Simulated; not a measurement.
The calculation used an electronic-structure code, DFT PBE, scalar-relativistic, plane waves, PAW, and for the lanthanide a 4f-in-core norm-conserving potential. All cells share a 690 eV cutoff and Γ-centred k meshes spaced at most about 0.3 Å⁻¹ (about 0.25 or finer for metals, 2π included). Spin is collinear in cells that carry moments; the others ran without spin or lost their moments.

These are static total energies at zero pressure.

Task: Which of these relaxed structures of Ho₄Ti is the lowest in energy?
A.
(parallel moments up to 0.8 μB)
```xyz
5
Lattice="-2.6973 2.6973 5.1536 2.6973 -2.6973 5.1536 2.6973 2.6973 -5.1536" Properties=species:S:1:pos:R:3 pbc="T T T"
Ho    0.0000    2.6973    0.0000
Ho    2.6973    0.0000    0.0000
Ho    0.0000    0.0000    2.9033
Ho    0.0000    0.0000    7.4039
Ti    0.0000    0.0000    0.0000
```

B.
(no moments)
```xyz
5
Lattice="5.3675 0.0000 0.0000 0.0000 5.3675 0.0000 0.0000 0.0000 5.3675" Properties=species:S:1:pos:R:3 pbc="T T T"
Ho    2.6838    0.0000    0.0000
Ho    0.0000    2.6838    0.0000
Ho    0.0000    0.0000    2.6838
Ho    2.6838    2.6838    2.6838
Ti    0.0000    0.0000    0.0000
```

C.
(parallel moments up to 1.4 μB)
```xyz
5
Lattice="-4.3794 4.3794 1.9107 4.3794 -4.3794 1.9107 4.3794 4.3794 -1.9107" Properties=species:S:1:pos:R:3 pbc="T T T"
Ho    2.4173    0.0000    1.9107
Ho    1.9621    4.3794    0.0000
Ho    0.0000    2.4173    1.9107
Ho    4.3794    1.9621    0.0000
Ti    0.0000    0.0000    0.0000
```

Result: C. The next of these, A, lies 71 meV/atom higher. Forms: C I4/mmm; A I4/mmm; B Pm-3m. Counting all near atoms (those within 1.25 times the shortest distance at each site; a plus sign parts nearer from farther groups; a slash parts the counts of unlike sites): C has Ho 8+2, Ti 8+2; A has Ho 2/1+4, Ti 6; B has Ho 2/12+8, Ti 6. All come from invented guesses. Even the lowest of the cells shown lies +0.31 eV/atom against the elements.

Another magnetic order may lie lower. Cells relaxed within their symmetry can be saddle points. Some structure types and database cells were kept out of the candidates from the start, so a known form may be missing.

The lanthanide is trivalent by construction, without f bands, f moments or other valences. The reference runs of the other elements, and any phases without the lanthanide, used 420 eV, which shifts energies against them by under 10 meV/atom. The lanthanide's reference is the lowest of its hcp, dhcp and fcc cells.
